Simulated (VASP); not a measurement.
# C₆H₆: relaxation of the atoms

C₆H₆, molecule in box, 12 atoms in the cell. PBE; PAW potentials C, H (PBE set).

## Input

INCAR:
```
SYSTEM = HC
ALGO     = Normal         ! electronic algorithm
EDIFF    = 1E-6           ! SCF threshold, eV
EDIFFG   = -0.01          ! ionic threshold
ENCUT    = 500            ! plane-wave cutoff, eV
GGA      = PE             ! functional
IBRION   = 2              ! ionic algorithm
ISIF     = 2              ! what is computed and relaxed
ISMEAR   = 0              ! smearing method
LASPH    = .True.         ! aspherical terms in the spheres
LCHARG   = .False.        ! write CHGCAR
LREAL    = .False.        ! projectors in reciprocal space
LWAVE    = .False.        ! write WAVECAR
NCORE    = 2            
NELM     = 100            ! most SCF steps
NSW      = 80             ! ionic steps
PREC     = Accurate       ! precision mode
SIGMA    = 0.02           ! smearing width, eV
```

KPOINTS:
```
k-points
0
Gamma
  1 1 1
```

POSCAR:
```
HC
1.0
   13.0000000000      0.0000000000      0.0000000000
    0.0000000000     13.0000000000      0.0000000000
    0.0000000000      0.0000000000      9.0000000000
C H
6 6
Direct
    0.3953080000      0.4765140000      0.5000010000
    0.4273150000      0.5789230000      0.5000010000
    0.5320070000      0.6024090000      0.5000000000
    0.6046920000      0.5234860000      0.5000000000
    0.5726850000      0.4210770000      0.5000010000
    0.4679930000      0.3975910000      0.5000000000
    0.3137400000      0.4582170000      0.4999990000
    0.3706850000      0.6404140000      0.5000000000
    0.5569440000      0.6821980000      0.5000000000
    0.6862600000      0.5417840000      0.4999990000
    0.6293160000      0.3595860000      0.5000010000
    0.4430560000      0.3178020000      0.5000000000
```

Commands:
```
cat potpaw_PBE.64/C/POTCAR potpaw_PBE.64/H/POTCAR > POTCAR
mpirun -np 4 vasp_gam > vasp.out
```

## Result

- Ionic steps: 5
- SCF steps in all: 47

Ionic steps:

| Step | Energy (eV) | Largest force (eV/A) | SCF steps |
|---|---|---|---|
| 1 | -76.01098 | 0.1487 | 24 |
| 2 | -76.01213 | 0.2345 | 10 |
| 3 | -76.01291 | 0.1443 | 4 |
| 4 | -76.01418 | 0.0228 | 5 |
| 5 | -76.01421 | 0.0020 | 4 |

VASP 6.6.1 took 86 s on 4 cores (Intel Xeon Platinum 8488C (Sapphire Rapids)), a shared host.
